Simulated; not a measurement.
## Structure optimisation: chromium, diamond

These are results of DFT, BLYP, plane waves (420 eV) with PAW, scalar-relativistic, not measurements. The PAW files were generated under PBE, with cores re-solved for the functional.

k-point mesh 11×11×11, Fermi-Dirac smearing 0.05 eV, starting moments 1.50, -1.50 μB. Cell and atoms relax.

Starting structure:

```yaml
crystal:
  lattice:
    - [0.00000, 2.52977, 2.52977]
    - [2.52977, 0.00000, 2.52977]
    - [2.52977, 2.52977, 0.00000]
  atoms:
    - { symbol: Cr, position: [0.12500, 0.12500, 0.12500] }
    - { symbol: Cr, position: [0.87500, 0.87500, 0.87500] }
```

Question: What cell does the relaxation end in?

Answer: Fd-3m (spin ignored) with a = 5.487 Å; 20.64 Å³ per atom against 16.19 at the start (27.5 %).

Question: How much energy does the relaxation gain?

Answer: 158.0 meV per atom.

Path of the relaxation (the plane waves are chosen anew near the end, which can shift the energy a little):

| step | E − E(final) (meV/atom) | V (Å³/atom) | P (GPa) | max force (eV/Å) |
| --- | --- | --- | --- | --- |
| 0 | 157.98 | 16.190 | 14.51 | 0.000 |
| 1 | 75.45 | 17.360 | 8.54 | 0.000 |
| 2 | 15.36 | 19.356 | 1.70 | 0.000 |
| 3 | 12.27 | 20.098 | -0.25 | 0.000 |
| 4 | 12.16 | 20.000 | 0.00 | 0.000 |
| 5 | 2.31 | 20.000 | 1.14 | 0.000 |
| 6 | 0.39 | 20.452 | 0.35 | 0.000 |
| 7 | 0.24 | 20.645 | 0.04 | 0.000 |
| 8 | 0.00 | 20.645 | 0.05 | 0.000 |

Question: Which magnetic state does it end in?

Answer: antiferromagnetic, largest moment 2.63 μB in the atomic sphere; moments 2.63, -2.63 μB.

The BLYP relaxation behind this (2 atoms in its input) needed 35 s (wall time) on 2 threads (processor not recorded). The program was a development build.
